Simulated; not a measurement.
# Lu₂AlSi₂, a known structure type with other elements, at an estimated volume

```
Lu Si Al
1.0
    -0.02119   -0.00160    4.01875
     4.16376   -2.85711    1.98823
     4.18340    2.85483   -2.03279
Lu Si Al
2 2 1
Direct
  0.51480 0.70337 0.71889
  0.49771 0.29168 0.29181
  0.81539 0.71018 0.31320
  0.22602 0.28484 0.70581
  0.99741 0.00532 0.00442
```

The numbers come from plane-wave PAW DFT: r2SCAN, no spin polarisation, 500 eV, 6×4×4 (shifted by 0, 0.5, 0.5 steps) k points, fermi-dirac occupations (width 0.1 eV). Nothing was relaxed.

- Electronic structure: It is a metal, with about 1.9 states/eV a cell as the mean within 0.25 eV of the Fermi level, mostly Lu d (63 %) and Si p (18 %).
- Formation energy: -0.73 eV an atom against the elements' usual phases (free molecules for gases, crystals otherwise, with no correction for O₂ or N₂), so it is bound against them; other compounds may still compete. Relaxing would lower it.
- Forces: The largest is on Si3: 0.89 eV/Å, components (-0.51, -0.61, -0.40). It makes 131° with the line to a nearest neighbour, Si4 at 2.34 Å.
- Stress: The pressure is -0.9 GPa (compression positive), so with the atoms held at these fractions the cell would first shrink; the forces are large, so a full relaxation may end otherwise. The principal stresses -1.8, -1.7, 1.0 GPa differ, so its shape would change too.

Origin: a known structure type with other elements, at an estimated volume, so it need not be a known compound. Caveats: the k mesh is coarse if the cell is a metal.

Cost: the run behind this (5 atoms in its input) needed 66 s of wall time on one thread (processor not recorded). The program was a development build.
